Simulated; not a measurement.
## Equation of state of TiO

```
CELL_PARAMETERS angstrom
0.00000 2.14056 2.14056
2.14056 0.00000 2.14056
2.14056 2.14056 0.00000
ATOMIC_POSITIONS crystal
Ti 0.00000 0.00000 0.00000
O 0.50000 0.50000 0.50000
```

Conventional cell: a = 4.281 Å, b = 4.281 Å, c = 4.281 Å, α = 90.00°, β = 90.00°, γ = 90.00°. Around Ti (atom 1) lie 6 O at 2.14 Å. O (atom 2) is surrounded by 6 Ti at 2.14 Å.

The cell was built from the rocksalt type and relaxed in the same program, and has space group Fm-3m; it needn't be a known or the stable phase.

All numbers are computed: DFT, PBE, all-electron LAPW, scalar-relativistic; DFT, PBE, PAW with the program's default frozen-core files, scalar-relativistic.

For LAPW: a Γ-centred 14×14×14 k mesh, Fermi–Dirac smearing of 0.05 eV, basis error target 0.5 meV/atom, no spin polarisation. PAW takes a cutoff of 420 eV at this cell. The runs share mesh, smearing and spin set-up. Plane-wave (PAW) pressures include the program's estimate of the Pulay term.

The cell above is scaled evenly, with fractional coordinates and shape held.

| V/V(cell) | V (Å³/atom) | P, LAPW (GPa) | P, PAW (GPa) |
| --- | --- | --- | --- |
| 0.9405 | 9.225 | 15.60 | 15.59 |
| 0.9800 | 9.612 | 4.67 | 4.68 |
| 1.0000 | 9.808 | -0.02 | -0.01 |
| 1.0200 | 10.004 | -4.23 | -4.21 |
| 1.0600 | 10.397 | -11.40 | -11.36 |

What do Birch–Murnaghan fits to the pressures give?

LAPW: V0 = 9.81 Å³/atom, B0 = 222 GPa, B0′ = 4.4; PAW: V0 = 9.81 Å³/atom, B0 = 222 GPa, B0′ = 4.5.

PAW's V0 lies 0.01 % from the all-electron value and its B0 -0.2 %. Symmetry fixes shape and coordinates here, so this is the relaxed modulus.

Time and hardware: 10 timed runs behind this (inputs of 2 atoms) took 3.6 to 33 s of wall time each (median 21 s), on one thread (processor not recorded). The program was a development build.
